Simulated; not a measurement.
# O: pressure up to the limit of the methods

An exercise on one series of results from a longer session: the logs are not shown, and one member is left open.

Method: DFT, PBE, PAW with the program's default frozen-core files, scalar-relativistic.

### The structure to begin with

The structure is cubic, space group Fd-3m (No. 227). Conventional cell: a = 4.791 Å, b = 4.791 Å, c = 4.791 Å, α = 90.00°, β = 90.00°, γ = 90.00°. O (site symmetry -43m) is surrounded by 4 O at 2.07 Å.

As a file:

```
CELL_PARAMETERS angstrom
0.00000 2.39571 2.39571
2.39571 0.00000 2.39571
2.39571 2.39571 0.00000
ATOMIC_POSITIONS crystal
O 0.87500 0.87500 0.87500
O 0.12500 0.12500 0.12500
```

Whether this phase is the stable one at these pressures isn't tested.

Atoms are numbered in the order of the input: O1, O2.

The first run:

Contents of input.yaml:

```yaml
crystal:
  lattice:
    - [0.0, 2.3957099285, 2.3957099285]
    - [2.3957099285, 0.0, 2.3957099285]
    - [2.3957099285, 2.3957099285, 0.0]
  atoms:
    - { symbol: O, position: [-0.125, -0.125, -0.125] }
    - { symbol: O, position: [0.125, 0.125, 0.125] }
kpoints:
  mp_grid: { grid: [14, 14, 14] }
scf:
  occupations: { method: fermi_dirac, width: 0.05 }
hamiltonian:
  xc: pbe
  pseudopotentials: { kind: paw }
output:
  forces: true
  stress: true
relax:
  f_tol: 0.005
  max_steps: 40
  cell: {}
```

On the command line:

```bash
$ dft run input.yaml --threads 1 --pin off --max-ram 2048MiB --backend cpu --events-out ev --progress --plain --runs-dir out
```

Among the steps run: Cell relaxed at zero pressure, PAW; More of the same log: cell relaxed at zero pressure; Volume scaled by 1, PAW; Volume scaled by 0.95, PAW; Volume scaled by 0.85, PAW; Volume scaled by 0.75, PAW; Volume scaled by 0.65, PAW; Volume scaled by 0.65, PAW (cutoff 300 eV); Volume scaled by 0.55, PAW; Volume scaled by 0.45, PAW; Volume scaled by 0.4, PAW; Volume scaled by 0.4, PAW (partial_waves polarizable).

One table of the session follows, with a row left open; its other results are not shown here.

```
                         method  volume over the first  volume (Å³/atom)  pressure (GPa)
                            PAW                      1            10.682            0.00
                            PAW                   0.95            10.148            6.82
                            PAW                   0.85                 ?               ?
                            PAW                   0.75             8.011           63.15
                            PAW                   0.65             6.943          126.37
                            PAW                   0.55             5.875          242.58
                            PAW                   0.45             4.807          468.13
                            PAW                    0.4             4.273          660.37
            PAW (cutoff 300 eV)                   0.65             6.943          121.86
PAW (partial_waves polarizable)                    0.4             4.273          660.37
```

Q: Estimate the row for PAW, 0.85 from the others.

As computed: volume (Å³/atom): 9.079; pressure (GPa): 27.44. In the column «volume (Å³/atom)» it lies between PAW, 0.75 (8.011) and PAW, 0.95 (10.148).

Caveats from the session: Warnings in the runs' records: cutoff below recommended.

Timing: 11 timed runs behind this (inputs of 2 atoms) took 0.4 to 6.1 s of wall time each (median 0.73 s), on one thread of Intel Xeon 6975P-C (Granite Rapids). The hosts were shared with other jobs. The program was a development build.
